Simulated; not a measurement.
## Zr started on a Sn site next to Zr started on a Sn site in rutile SnO2, 72 atoms, charge 0

All numbers come from an electronic-structure code (PAW, plane waves, no spin–orbit coupling) at the single k point (¼, ¼, ¼) without its symmetry partners. The atoms were relaxed with PBEsol in a fixed cell; other functionals are single points on those atoms unless said otherwise. The valence top and gap of the host come from its small cell on a dense mesh, with the band extrema sought between the mesh points, lined up by the mean potential, PBEsol gap 0.92 eV, r²SCAN gap 1.68 eV.

Cell: a = 9.538 Å, b = 9.538 Å, c = 9.636 Å, α = 90.00°, β = 90.00°, γ = 90.00°.

Nearest atoms after relaxation, from the placed atom (for vacancies from the middle of the vacant sites): O at 2.07 Å, O at 2.07 Å, O at 2.09 Å, O at 2.09 Å, O at 2.09 Å, O at 2.09 Å, Zr at 3.20 Å, Sn at 3.22 Å.

Chemical potentials μ are those of reference phases of the elements at zero temperature by the same functional (the usual solids, diamond for C, grey Sn, and the molecules H2, N2, O2, F2, Cl2, Br2 and S8).

```csv
functional,E(defect) − E(host) − Σ nμ + q·E_VBM (eV),monopole (eV),alignment (eV),formation energy at E_F = VBM (eV),moment (μB),"wall time, shared host"
PBEsol,-9.94,0.00,0.00,-9.94,0 (no spin),6.2 s on NVIDIA GB300 (relaxation)
r²SCAN,-10.60,0.00,0.00,-10.60,0 (no spin),5.6 s on NVIDIA GB300
```

r²SCAN one-electron levels near the gap (the ten most localised at most), from the host's valence top:

```csv
level (eV),spin,filling,atoms sharing it,element of the atom with most weight
-0.15,both,2.00,48.6,spread
```

All elements are taken at their own reference at once; growth conditions shift these energies, within the limits that competing phases set.

The runs had no spin; a d shell or close levels can favour a state with a moment.

One k point and a cell of this size can leave errors of several tenths of an eV in such numbers.
